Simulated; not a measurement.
An input:

```yaml
crystal:
  lattice:
    - [6.1280365482, 0.0, 0.0]
    - [-3.0640182741, 5.307035326, 0.0]
    - [0.0, 0.0, 4.99976729]
  atoms:
    - { symbol: Se, position: [0.1596740353, 0.0, 0.3333333333] }
    - { symbol: Se, position: [1.0, 0.1596740353, 0.6666666667] }
    - { symbol: Se, position: [0.8403259647, 0.8403259647, 0.0] }
hamiltonian:
  xc: rpbe
  pseudopotentials:
    kind: paw_fr
    paw:
      Se: "pseudopotentials/Se.paw"
basis:
  ecutwfc: 420
  fft_grid_basis: typed
kpoints:
  mp_grid: { grid: [5, 5, 5], shift: [0, 0, 0] }
magnetization:
  noncollinear: true
  spin_orbit: true
scf:
  occupations: { method: fermi_dirac, width: 0.05 }
```

Output

```
Engine: dft, x86_64-unknown-linux-gnu
Pseudopotentials: kind: paw_fr
Pseudopotential: Se, paw_fr, valence charge 16, recommended cutoff 420 eV (normal) 
Functional definition: RPBE
  parameter kappa = 0.804
  parameter beta = 0.06672455060314922
  exchange = rpbe_x(kappa = kappa, mu = beta*pi^2/3)
  correlation = pbe_c(beta = beta)
non-collinear run that drives no moment, with spin-orbit: no starting moment large enough to seed its density (crystal.atoms[].spin), no starting occupations that ask for one, no magnetisation constraint and no magnetic field, so the semilocal B_xc is pinned to zero
Crystal: 3 atoms, lattice volume = 162.601 Å³
Basis set: ecut = 420 eV, 3167 PW (Γ)
Bands: 58, of which v1, the nominal top of the filled ones, is band 48 counted from 1 (47 counted from 0)
Symmetry: 6 space group operations + 6 with time reversal
Magnetic group: BNS 152.34 (UNI 1264), of the structure as read, at distance tolerance 5.5e-5 Å
k-points: 19 of 125 (time reversal used)
Projection manifold: j_resolved (fully-relativistic pseudo-atomic orbitals)
Non-local potential: Se, projectors of the file, l = 0: 2, l = 1: 4, l = 2: 6, l = 3: 2
PAW form: soft (Blöchl's): semilocal exchange-correlation on the pseudo side does not see the compensation charge
PAW frozen core: Se, regenerated for the run's functional, and the local potential with it (the file was generated under x = pbe(κ = 0.804, μ = 0.2195149727645171), c = pbe(β = 0.06672455060314922))
PAW one-centre angular grid: Se, 590 points (default); XC on 96 Gauss nodes
Initial density: superposition of atomic densities (chi_scale 0.1, normalization cell)
Initial wavefunctions: pseudopotential atomic-orbital guess
Functional: x = rpbe, c = pbe(β = 0.06672455060314922)
SCF iter   1: F=—  HF=-16426.237835 eV  |F-HF|=—  |Δ(HF+E_count)|=         —  Δρ=2.19e-2  dr2=5.68e-1  dr2_m=0.00e0 (ungated)  ethr=3.10e-3  |M|=0.00e0 ∫|m|=0.00e0 μB  |m|>n=0.0e0 m-floor=0.0e0 τ_xc=0.0e0  β_m=0.30  ⟨swp⟩=10.9  Hψ=5482  notcnv=0
spin=Noncollinear: Resta preconditioning applied to the charge; magnetization (m_x, m_y, m_z) channels mix plain (no charge-response kernel on spin).
SCF iter   2: F=—  HF=-16426.177563 eV  |F-HF|=—  |Δ(HF+E_count)|=   6.03e-2  Δρ=1.55e-2  dr2=2.95e-1  dr2_m=0.00e0 (ungated)  ethr=1.18e-3  |M|=0.00e0 ∫|m|=0.00e0 μB  |m|>n=0.0e0 m-floor=0.0e0 τ_xc=0.0e0  β_m=0.65  ⟨swp⟩=2.0  Hψ=1321  notcnv=0
SCF iter   3: F=—  HF=-16426.124727 eV  |F-HF|=—  |Δ(HF+E_count)|=   5.28e-2  Δρ=1.35e-3  dr2=3.29e-3  dr2_m=0.00e0 (ungated)  ethr=6.15e-4  |M|=0.00e0 ∫|m|=0.00e0 μB  |m|>n=0.0e0 m-floor=0.0e0 τ_xc=0.0e0  β_m=0.66  ⟨swp⟩=2.0  Hψ=1317  notcnv=0  defer=29
SCF iter   4: F=—  HF=-16426.125645 eV  |F-HF|=—  |Δ(HF+E_count)|=   9.18e-4  Δρ=6.82e-4  dr2=6.95e-4  dr2_m=0.00e0 (ungated)  ethr=6.85e-6  |M|=0.00e0 ∫|m|=0.00e0 μB  |m|>n=0.0e0 m-floor=0.0e0 τ_xc=0.0e0  β_m=0.81  ⟨swp⟩=2.0  Hψ=1966  notcnv=0  defer=72
SCF iter   5: F=—  HF=-16426.125926 eV  |F-HF|=—  |Δ(HF+E_count)|=   2.81e-4  Δρ=1.61e-4  dr2=5.84e-5  dr2_m=0.00e0 (ungated)  ethr=1.45e-6  |M|=0.00e0 ∫|m|=0.00e0 μB  |m|>n=0.0e0 m-floor=0.0e0 τ_xc=0.0e0  β_m=0.76  ⟨swp⟩=3.0  Hψ=1981  notcnv=0  defer=72
SCF iter   6: F=—  HF=-16426.125939 eV  |F-HF|=—  |Δ(HF+E_count)|=   1.29e-5  Δρ=5.49e-5  dr2=7.16e-6  dr2_m=0.00e0 (ungated)  ethr=1.22e-7  |M|=0.00e0 ∫|m|=0.00e0 μB  |m|>n=0.0e0 m-floor=0.0e0 τ_xc=0.0e0  β_m=0.88  ⟨swp⟩=2.0  Hψ=1946  notcnv=0  defer=72
SCF iter   7: F=—  HF=-16426.125940 eV  |F-HF|=—  |Δ(HF+E_count)|=   8.72e-7  Δρ=1.14e-5  dr2=2.70e-7  dr2_m=0.00e0 (ungated)  ethr=1.49e-8  |M|=0.00e0 ∫|m|=0.00e0 μB  |m|>n=0.0e0 m-floor=0.0e0 τ_xc=0.0e0  β_m=0.94  ⟨swp⟩=2.0  Hψ=1372  notcnv=0  defer=72
SCF iter   8: F=-16426.125940 eV  HF=-16426.125940 eV  |F-HF|=8.05e-9  |Δ(HF+E_count)|=   1.24e-7  Δρ=2.16e-6  dr2=1.19e-8  dr2_m=0.00e0 (ungated)  ethr=2.08e-10  |M|=0.00e0 ∫|m|=0.00e0 μB  |m|>n=0.0e0 m-floor=0.0e0 τ_xc=0.0e0  ⟨swp⟩=2.5  Hψ=2110  notcnv=0
SCF 1 converged in 8 iterations: F = -16426.125940 eV  dr2 = 1.19e-8
SCF converged after 8 iterations
Magnetization: |M| = 0.0000 μB,  M = (+0.0000, +0.0000, +0.0000) μB
Absolute magnetization: 0.0000 μB (∫|m|)
  site 0: m = (+0.0000, +0.0000, +0.0000) μB, |m| = 0.0000 μB  (R = 0.98 Å)
  site 1: m = (+0.0000, +0.0000, +0.0000) μB, |m| = 0.0000 μB  (R = 0.98 Å)
  site 2: m = (+0.0000, +0.0000, +0.0000) μB, |m| = 0.0000 μB  (R = 0.98 Å)
Free energy (F): -16426.125940 eV
Harris-Foulkes:  -16426.125940 eV  (|F-HF|=8.05e-9)
Internal energy: -16426.125940 eV  (E = F + TS)
E sigma→0 (E₀):  -16426.125940 eV
Fermi energy:    1.328896 eV
--- Per-component energies (eV) ---
  E_band       = -1502.107796
  E_kinetic    = 349.901063
  E_local      = -10974.008730  (includes V_loc(G=0)·N_el)
  E_nonlocal   = -1787.883816
  E_hartree    = 5270.917800
  E_xc         = -310.329007
  E_vxc        = -289.997893  (∫ρ·V_xc dr)
  E_paw        = -5753.635432  (= ΣΔE_a)
  E_vpaw       = 658.048355  (= ΣTr[D̂ρ^β])
  E_aug_tail   = -0.001799  (compensation charges beyond the density's cutoff)
  E_ewald      = -3220.263699
  E_core_change = -0.822320  (= ΣΔE_core)
  E_smearing   = -0.000000  (= −TS)
  E_closure    = -0.000000  (closes the sum)
  Σ components = -16426.125940   (vs F -16426.125940, Δ=0.00e0)
```

Time and hardware: the run behind this (3 atoms in its input) took 8.1 s of wall time on 4 threads (processor not recorded). The program was a development build.
